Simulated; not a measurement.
Theory: DFT PBE, scalar-relativistic, plane waves, PAW. Each cell gets a short relaxation within its symmetry: 420 eV, a coarse mesh through Γ, smearing of 0.15 eV, at most 16 steps to 0.08 eV/Å and 0.8 GPa. Magnetic atoms start with parallel moments. Energies are free energies per atom, good to about 0.1 eV/atom between metallic cells, end volumes are rough, and groups of ends are read at 0.1 Å.

Two unrelaxed guesses for CrIn₂N₂:

A.

```yaml
crystal:
  lattice:
    - [4.54818, 0.00000, 0.00000]
    - [-2.27409, 3.93884, 0.00000]
    - [0.00000, 0.00000, 5.12092]
  atoms:
    - { symbol: Cr, position: [0.33333, 0.66667, 0.50000] }
    - { symbol: In, position: [0.66667, 0.33333, 0.50000] }
    - { symbol: In, position: [0.66667, 0.33333, 0.00000] }
    - { symbol: N, position: [0.33333, 0.66667, 0.87050] }
    - { symbol: N, position: [0.33333, 0.66667, 0.12950] }
```

B.

```yaml
crystal:
  lattice:
    - [4.05636, 0.00000, 0.00000]
    - [0.00000, 5.54646, 0.00000]
    - [0.00000, 0.00000, 4.12324]
  atoms:
    - { symbol: Cr, position: [0.50000, 0.50000, 0.94256] }
    - { symbol: In, position: [0.00000, 0.26410, 0.63526] }
    - { symbol: In, position: [0.00000, 0.73590, 0.63526] }
    - { symbol: N, position: [0.50000, 0.70774, 0.25896] }
    - { symbol: N, position: [0.50000, 0.29226, 0.25896] }
```

Question: Does the order of the two change on relaxation?

Answer: As given, A is lower by 0.16 eV/atom. Relaxed, B is lower by 0.20 eV/atom, so the order turns round. A goes from P-6m2 at 18.3 Å³/atom to P-6m2 at 23.2 Å³/atom and gains 0.16 eV/atom. B goes from Pmm2 at 18.6 Å³/atom to Pmm2 at 18.0 Å³/atom and gains 0.52 eV/atom. The closest pair in A goes from N–N at 1.33 Å to N–N at 1.21 Å. The closest pair in B goes from Cr–N at 1.74 Å to Cr–N at 1.71 Å. At the end: counting N atoms around Cr and In (those within 1.25 times the shortest such distance or 1.15 times the sum of covalent radii; the shortest distance is added where it is long for a bond; a slash parts the counts of unlike sites), A has Cr 2, In 6 from 3.0 Å/6+6 from 3.5 Å and B has Cr 2, In 2. A holds N–N pairs (shortest 1.21 Å); in B the shortest N–N distance is 2.88 Å. The lowest end among all the guesses of this search lies 0.26 eV/atom under the better of the two.

Other magnetic orders may lie lower.

Of two of the runs behind this (PBE cell relaxation; inputs of 5 atoms), the shorter needed 95 s of wall time and the longer 2.6 min, on one thread of Intel Xeon at 2.5 GHz (Skylake/Cascade Lake). Launch command: `dft run input.yaml --threads 1 --pin off --max-ram 2560MiB --backend cpu --events-out ev --progress --plain --runs-dir out`. The hosts were shared with other jobs. The program was a development build.
